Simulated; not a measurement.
**Lattice dynamics at Γ of SrHfO₃ (cubic perovskite sites, Pm-3m)**

Perturbation theory with PBEsol in a plane-wave code on the PBEsol cell, ground state and force constants on a 6×6×6 mesh. Values at 0 K without nuclear motion; spin polarisation is off, and the phase may be a hypothetical one.

The symmetry is Pm-3m (No. 221, cubic); conventional cell a = 4.106 Å, 13.84 Å³ an atom. Around Sr lie 12 O at 2.90 Å; around Hf lie 6 O at 2.05 Å; around O lie 2 Hf at 2.05 Å and 4 Sr at 2.90 Å.

```cif
data_structure
_symmetry_space_group_name_H-M 'P 1'
_symmetry_Int_Tables_number 1
_cell_length_a 4.1058
_cell_length_b 4.1058
_cell_length_c 4.1058
_cell_angle_alpha 90.000
_cell_angle_beta 90.000
_cell_angle_gamma 90.000
_cell_volume 69.21
loop_
_atom_site_label
_atom_site_type_symbol
_atom_site_fract_x
_atom_site_fract_y
_atom_site_fract_z
_atom_site_occupancy
Sr1 Sr 0.00000 0.00000 0.00000 1
Hf1 Hf 0.50000 0.50000 0.50000 1
O1 O 0.50000 0.00000 0.50000 1
O2 O 0.50000 0.50000 0.00000 1
O3 O 0.00000 0.50000 0.50000 1
```

Optical modes without the longitudinal term (negative means imaginary):
```json
{"ω (cm⁻¹)": "-59", "degeneracy": "3", "IR intensity, summed over the level ((D/Å)²/amu)": "39.85"}
{"ω (cm⁻¹)": "120", "degeneracy": "3", "IR intensity, summed over the level ((D/Å)²/amu)": "0.00"}
{"ω (cm⁻¹)": "179", "degeneracy": "3", "IR intensity, summed over the level ((D/Å)²/amu)": "36.00"}
{"ω (cm⁻¹)": "588", "degeneracy": "3", "IR intensity, summed over the level ((D/Å)²/amu)": "64.99"}
```

One optical level at Γ is imaginary (59i cm⁻¹, printed negative): the cell isn't a minimum and would distort. Of the real levels 2 are infrared active, the strongest at 588 cm⁻¹.

The clamped-ion dielectric constant comes out as 4.47 in all directions. Born charges, averaged over directions: Sr +2.59, Hf +5.76, O -2.78 e. The program notes that the ground state's band table doesn't vouch for all the bands that the response reads.

For comparison, on the r2SCAN cell the mean ε∞ is 4.06 with r2SCAN (ground state on 6×6×6; least gap 4.37 eV).

No spin-orbit coupling is included; it can move band edges with weight on the heavy atoms by tenths of an eV.

Time and hardware: 7 timed runs behind this needed 2.3 to 49 s of wall time each (median 7.5 s), on 2 threads of AMD EPYC 7R13 (Zen 3), plus one NVIDIA H100 GPU for 2 of the runs. Of these: PBE band structure (5 atoms), 2.3 s on 2 threads; r2SCAN single point (5 atoms), 3 s on 2 threads; PBEsol relaxation (5 atoms), 6.1 s on 2 threads; PBE relaxation (5 atoms), 7.5 s on 2 threads; r2SCAN relaxation (5 atoms), 9.7 s on 2 threads; PBEsol phonon run, 49 s on one NVIDIA H100 GPU, with 2 threads. This isn't a like-for-like benchmark. The hosts were shared with other jobs. The program was a development build.
